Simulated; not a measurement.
Theory: DFT PBE, scalar-relativistic, plane waves, PAW. All cells share a 420 eV cutoff and Γ-centred k meshes spaced at most about 0.3 Å⁻¹ (about 0.25 or finer for metals, 2π included). No spin polarisation.

Each guess is relaxed in cell and atoms at zero pressure, on a coarse mesh first where it starts far from rest and then on a converged one. The steps can't lower the symmetry of the start, but it can rise. Energies are static (0 K, no zero-point motion).

Two unrelaxed guesses for BaBCl₃:

Guess 1.

```
CELL_PARAMETERS angstrom
4.74068 0.00000 0.00000
0.00000 4.74068 0.00000
0.00000 0.00000 4.74068
ATOMIC_POSITIONS crystal
Ba 0.50000 0.50000 0.50000
B 0.00000 0.00000 0.00000
Cl 0.50000 0.00000 0.00000
Cl 0.00000 0.00000 0.50000
Cl 0.00000 0.50000 0.00000
```

Guess 2.

```
CELL_PARAMETERS angstrom
5.33851 0.00000 0.00000
0.00000 5.33851 0.00000
0.00000 0.00000 5.33851
ATOMIC_POSITIONS crystal
Ba 0.50000 0.50000 0.50000
B 0.00000 0.00000 0.00000
Cl 0.50000 0.50000 0.00000
Cl 0.50000 0.00000 0.50000
Cl 0.00000 0.50000 0.50000
```

Problem. Where do they end, and which end is lower?

Solution. Guess 1 ends lower, by 0.48 eV/atom. Guess 1: Pm-3m at 21.3 Å³/atom → Pm-3m (cubic perovskite type) at 23.5 Å³/atom; Guess 2: Pm-3m at 30.4 Å³/atom → Pm-3m (cubic perovskite type) at 42.4 Å³/atom. Counting Cl atoms around B and Ba (those within 1.25 times the shortest such distance or 1.15 times the sum of covalent radii, 1.27 where that leaves under three; the shortest distance is added where it exceeds 1.18 times the sum of covalent radii), the end of guess 1 has Ba 12, B 6 from 2.4 Å and the end of guess 2 has Ba 6, B 12 from 4.2 Å. End of guess 1. Conventional cell: a = 4.896 Å. Around Ba lie 12 Cl at 3.46 Å; B is surrounded by 6 Cl at 2.45 Å; Cl is surrounded by 2 B at 2.45 Å, 4 Ba at 3.46 Å and 8 Cl at 3.46 Å. End of guess 2. Conventional cell: a = 5.963 Å. Ba is surrounded by 6 Cl at 2.98 Å; around B lie 12 Cl at 4.22 Å (long against covalent radii, as for large ions); Cl has 2 Ba at 2.98 Å, 4 B at 4.22 Å and 8 Cl at 4.22 Å.

Ends held by symmetry can be saddle points. A magnetic state wasn't ruled out in cells without spin, among them Pm-3m at 23.5 Å³/atom.
